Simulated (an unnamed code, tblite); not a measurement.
## A script for CdHgS$_{2}$ (GFN1-xTB)

These are simulated results from tblite 0.8.0, not measurements. The cell was built from a prototype and was relaxed with r2SCAN in plane waves (unnamed code). It may be hypothetical. All runs are without spin polarisation.

It is tetragonal, I-42d (No. 122); conventional cell a = 5.899 Å, c = 11.825 Å, 25.72 Å³ an atom. Cd is surrounded by 4 S at 2.54 Å; S is surrounded by 2 Cd at 2.54 Å and 2 Hg at 2.57 Å; Hg is surrounded by 4 S at 2.57 Å.

tblite solves periodic systems at the zone centre alone, so the script builds a cluster of 2×2×1 conventional cells (64 atoms), which folds in a coarse mesh of k points.

Input script:

```python
import json
from ase import Atoms
from ase.build import make_supercell
from ase.units import Bohr, GPa, Hartree
from tblite.interface import Calculator

atoms = Atoms(['Cd', 'S', 'Cd', 'S', 'Hg', 'S', 'Hg', 'S'],
              cell=[[-2.94939948, 2.94939948, 5.91232665], [2.94939948, -2.94939948, 5.91232665], [2.94939948, 2.94939948, -5.91232665]],
              scaled_positions=[[0.0, 0.0, 0.0], [0.375, 0.371443746, 0.496443746], [0.75, 0.25, 0.5], [0.121443746, 0.625, -0.003556254], [0.5, 0.5, 0.0], [0.875, 0.878556254, 0.503556254], [0.25, 0.75, 0.5], [0.628556254, 0.125, 0.003556254]],
              pbc=True)
cluster = make_supercell(atoms, [[0, 2, 2], [2, 0, 2], [1, 1, 0]])
calc = Calculator('GFN1-xTB', cluster.numbers, cluster.positions / Bohr, lattice=cluster.cell[:] / Bohr, periodic=cluster.pbc)
calc.set('temperature', 0.02 / Hartree)
calc.set('max-iter', 150)
res = calc.singlepoint()
levels = res.get('orbital-energies') * Hartree
nv = round(res.get('orbital-occupations').sum() / 2)
cells = len(cluster) // len(atoms)
out = {'energy_per_cell': res.get('energy') * Hartree / cells, 'homo': levels[nv - 1], 'lumo': levels[nv],
       'stress': (-res.get('virial') * Hartree / cluster.get_volume() / GPa).tolist(), 'charges': res.get('charges')[:len(atoms)].tolist(), 'electrons': 2 * nv / cells}
json.dump(out, open('results.json', 'w'))
for key, value in out.items():
    print(key, value)
```

Command: `python run.py`.

What it printed:

```
------------------------------------------------------------
  cycle        total energy    energy error   density error
------------------------------------------------------------
      1     -146.2105095188  -1.4585965E+02   6.5999296E-01
      2     -145.2658328680   9.4467665E-01   3.8161157E-01
      3     -146.8213390391  -1.5555062E+00   3.1016036E-01
      4     -149.0786303206  -2.2572913E+00   3.2448073E-02
      5     -149.0739121411   4.7181795E-03   1.3061662E-02
      6     -149.0801753324  -6.2631914E-03   2.1175061E-03
      7     -149.0803100577  -1.3472522E-04   1.2991523E-03
      8     -149.0803836027  -7.3545031E-05   2.3614011E-04
      9     -149.0803842079  -6.0526105E-07   3.6519341E-05
     10     -149.0803842392  -3.1296281E-08   1.3028924E-05
------------------------------------------------------------

energy_per_cell -507.08548552437304
homo -10.931552321452843
lumo -10.928735198922357
stress [[-0.42435121382609614, -5.248929096880936e-07, 3.831982966198239e-06], [-5.24892909715983e-07, -0.42435112772666556, -4.6611309304815714e-07], [3.83198296627636e-06, -4.6611309297787384e-07, -0.5372108964732989]]
charges [0.36281260655469194, -0.23674491440693335, 0.36282397743027606, -0.2367290850040013, 0.11063028951723919, -0.2367486898040366, 0.11063331202613369, -0.23672520529292226]
electrons 32.0
```

The cycle table is in hartree for the whole cluster, and the lines after it are in eV (the energy for one cell). The printed stress is in GPa and positive in compression, and the pressure is its mean diagonal.

GFN1-xTB gives no gap at the points read. On the same cell, plane-wave PBE (unnamed code, 6×6×6 k points and the special points) gives a gap of 0.29 eV and r2SCAN a gap of 0.64 eV; on shared hosts these took about 40 and 98 core-seconds on the 8-atom cell. Spin-orbit coupling, left out in all these runs, can cut or reorder the gap by tenths of an eV, up to about 1 eV with Pb or Bi.

The same script was run on cells scaled at fixed shape and fractional coordinates:

```json
{"volume (Å³/atom)": "22.63", "energy (meV/atom)": "57.1", "pressure (GPa, positive in compression)": "7.23", "gap (eV)": "0.00"}
{"volume (Å³/atom)": "24.17", "energy (meV/atom)": "10.2", "pressure (GPa, positive in compression)": "2.76", "gap (eV)": "0.00"}
{"volume (Å³/atom)": "25.72", "energy (meV/atom)": "0.0", "pressure (GPa, positive in compression)": "-0.46", "gap (eV)": "0.00"}
{"volume (Å³/atom)": "27.26", "energy (meV/atom)": "16.5", "pressure (GPa, positive in compression)": "-2.85", "gap (eV)": "0.00"}
{"volume (Å³/atom)": "28.80", "energy (meV/atom)": "53.0", "pressure (GPa, positive in compression)": "-4.64", "gap (eV)": "0.00"}
```

A Birch-Murnaghan fit puts the minimum at 25.46 Å³/atom, 1.0 % below the given cell, with a bulk modulus of 48 GPa at fixed shape.

xTB was fitted mostly to molecules, and a small cluster samples few k points, so gaps, pressures and kinks along a curve can be far from a solid's.

Spin-orbit coupling is left out; in compounds of Pb, Bi, Tl or Hg it can lower a gap by up to about 1 eV, split its edges or invert the bands.
